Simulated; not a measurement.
**H started in the widest void in rocksalt CaO, 65 atoms, charge −1**

All numbers come from an electronic-structure code (PAW, plane waves, no spin–orbit coupling) at the single k point (¼, ¼, ¼) without its symmetry partners. The atoms were relaxed with PBEsol in a fixed cell; other functionals are single points on those atoms unless said otherwise. The valence top and gap of the host come from its small cell on a dense mesh, with the band extrema sought between the mesh points, lined up by the mean potential, PBEsol gap 3.54 eV, HSE06 gap 5.31 eV. The charge correction uses an assumed dielectric constant of 11.9.

Cell: a = 9.535 Å, b = 9.535 Å, c = 9.535 Å, α = 90.00°, β = 90.00°, γ = 90.00°.

Nearest atoms after relaxation, from the placed atom (for vacancies from the middle of the vacant sites): Ca at 2.01 Å, Ca at 2.01 Å, Ca at 2.01 Å, Ca at 2.01 Å, O at 2.29 Å, O at 2.29 Å, O at 2.29 Å, O at 2.29 Å.

Chemical potentials μ are those of reference phases of the elements at zero temperature by the same functional (the usual solids, diamond for C, grey Sn, and the molecules H2, N2, O2, F2, Cl2, Br2 and S8).

```csv
functional,E(defect) − E(host) − Σ nμ + q·E_VBM (eV),monopole (eV),alignment (eV),formation energy at E_F = VBM (eV),moment (μB),"wall time, shared host"
PBEsol,4.22,0.18,-0.03,4.37,0 (no spin),37 s on 8 threads of Platinum 8259CL (relaxation)
HSE06,5.58,0.18,-0.02,5.74,0 (no spin),4.4 min on 8 threads of Platinum 8259CL
```

**Question.** How does the monopole term follow by hand for this cubic cell?

**Answer.** q²·α·e²/(4πε₀)/(2εL) with the Madelung constant α = 2.837 and e²/4πε₀ = 14.40 eV·Å: 1 × 2.837 × 14.40 / (2 × 11.9 × 9.535) = 0.18 eV.

HSE06 one-electron levels near the gap (the ten most localised at most), from the host's valence top, not corrected for the charge's images:

```tsv
level (eV)	spin	filling	atoms sharing it	element of the atom with most weight
-0.24	both	2.00	32.5	spread
-0.24	both	2.00	32.7	spread
1.68	both	2.00	4.6	H
```

All elements are taken at their own reference at once; growth conditions shift these energies, within the limits that competing phases set.

One k point and a cell of this size can leave errors of several tenths of an eV in such numbers.
